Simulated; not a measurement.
A trial structure of TeO2 was built thus: sheets of the CoO2 type stacked in turn (P6_3mc, No. 186) (elements of the layers in order: TeO2 (CoO2 type), TeO2 (CoO2 type)). A sheet's type names the database crystal that the layer was cut from.

```
Te O
1.0
     3.14141    0.00000    0.00000
    -1.57070    2.72054    0.00000
     0.00000    0.00000    8.99780
Te O
2 4
Direct
  0.33333 0.66667 0.10496
  0.66667 0.33333 0.60496
  0.66667 0.33333 0.20993
  0.00000 0.00000 0.00000
  0.33333 0.66667 0.70993
  0.00000 0.00000 0.50000
```

Theory: DFT PBE+D3(BJ), scalar-relativistic, plane waves, PAW. Cutoff 420 eV, Gaussian smearing, Γ-centred meshes. Cell and atoms relax first on a coarse mesh and then on a converged one. In between, the cell is made exact in the group found at 0.06 Å. The steps can't lower the symmetry of their start. No spin polarisation.

A guess keeps its type if space group and coordination stay and the shape of the cell changes little (axis ratios within about 15 %, angles within 6°); the volume may change.

Problem. Will the relaxed cell still be of the starting type?

Solution. It doesn't keep its type. The symmetry stays P6_3mc (No. 186). The volume per atom grows by 7.8 %, from 12.8 to 13.8 Å³. The shortest distance goes from 2.04 Å (Te–O) to 1.91 Å (Te–O). The ratio c/a of the conventional cell changes by a factor of 0.63. Counting neighbours within 15 % of an atom's shortest distance, the start has O 3, Te 6 and the end O 1/3, Te 4. In detail, at the end around Te lie 1 O at 1.91 Å and 3 O at 2.19 Å; around O on its first site lies 1 Te at 1.91 Å; O on its second site is surrounded by 3 Te at 2.19 Å.

```cif
data_structure
_symmetry_space_group_name_H-M 'P 1'
_symmetry_Int_Tables_number 1
_cell_length_a 3.7647
_cell_length_b 3.7647
_cell_length_c 6.7507
_cell_angle_alpha 90.000
_cell_angle_beta 90.000
_cell_angle_gamma 120.000
_cell_volume 82.86
loop_
_atom_site_label
_atom_site_type_symbol
_atom_site_fract_x
_atom_site_fract_y
_atom_site_fract_z
_atom_site_occupancy
Te1 Te 0.33333 0.66667 0.04602 1
Te2 Te 0.66667 0.33333 0.54602 1
O1 O 0.66667 0.33333 0.26286 1
O2 O 0.00000 0.00000 0.00602 1
O3 O 0.33333 0.66667 0.76286 1
O4 O 0.00000 0.00000 0.50602 1
```

The last run used a 12×12×4 mesh (in the run's order of axes) for its 6-atom cell and Gaussian smearing of 0.02 eV. Spin–orbit coupling, which can matter for Te, is left out. A structure relaxed within its symmetry needn't be a true minimum.

In counts of neighbours, a slash parts the counts of unlike sites.

Wall-clock times with 6 atoms in the input, where recorded: PBE+D3(BJ) single point, 2.8 s; PBE+D3(BJ) cell relaxation (3 runs), 9.4 to 67 s each. They ran on one thread of Arm Neoverse V2. Launch command: `dft run input.yaml --threads 1 --pin off --max-ram 2048MiB --backend cpu --events-out ev --progress --plain --runs-dir out`. This isn't a like-for-like benchmark. The hosts were shared, so the times are rough. The program was a development build.
